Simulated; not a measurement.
Theory: DFT PBE, scalar-relativistic, plane waves, PAW. All cells share a 420 eV cutoff and Γ-centred k meshes spaced about 0.3 Å⁻¹ or finer (0.25 for metals, 2π included). Collinear spin where magnetic atoms keep a moment.

Structures of VPdCl₄, relaxed with PBE:

A. (opposed, unequal moments up to 1.2 μB) Space group I-42m (No. 121), tetragonal, a = 5.567 Å, c = 11.593 Å. Around V lie 4 Cl at 2.20 Å; Pd is surrounded by 4 Cl at 2.48 Å; Cl has 1 V at 2.20 Å and 1 Pd at 2.48 Å.

B. (ferromagnetic moments up to 2.2 μB) Space group P4/mmm (No. 123), tetragonal, a = 5.140 Å, c = 4.778 Å. Around V lie 2 Cl at 2.39 Å and 4 Cl at 2.57 Å; Pd is surrounded by 2 Cl at 2.39 Å and 4 Cl at 2.57 Å; Cl on a site of symmetry 4/mmm has 2 Pd at 2.39 Å; around Cl on a site of symmetry mmm lie 2 Pd at 2.57 Å and 2 V at 2.57 Å; 1 more site not described.

With PBE the energies per atom relative to A are: B +158 meV.

**Question.** What do the differences become with r2SCAN (500 eV) at these PBE geometries?

**Answer.** The order stays A < B.

| cell | group | coarse PBE screen (meV/atom, to 10) | PBE, fine mesh (meV/atom) | r2SCAN at the PBE cell (meV/atom) | r2SCAN pressure (GPa) | gap PBE (eV) | gap r2SCAN (eV) |
| --- | --- | --- | --- | --- | --- | --- | --- |
| A | I-42m | 0 | 0 | 0 | 0.4 | 0.00 | 0.00 |
| B | P4/mmm | 130 | 158 | 30 | -0.9 | 0.00 | 0.00 |

Energies count from A, gaps are read on the mesh, and pressure is positive in compression.

Weakly bound directions are ill-defined at this level, which has no dispersion term (I-42m), and this can change margins and order among such cells. No Hubbard U is applied to the 3d shell of V. In such compounds a missing gap is often an artefact of a semilocal functional without U, since the open shell pins the Fermi level. Cells relaxed within their symmetry can be saddle points.

Wall times with 6 atoms in the input, where recorded: PBE cell relaxation (2 runs), 2.6 to 3.9 min each; r2SCAN single point (2 runs), 2.3 to 5.6 min each. They ran on one thread of Arm Neoverse V1. Launch command: `dft run input.yaml --threads 1 --pin off --max-ram 2560MiB --backend cpu --events-out ev --progress --plain --runs-dir out`. Each time covers all that its run computed. The hosts were shared, and the program was a development build.
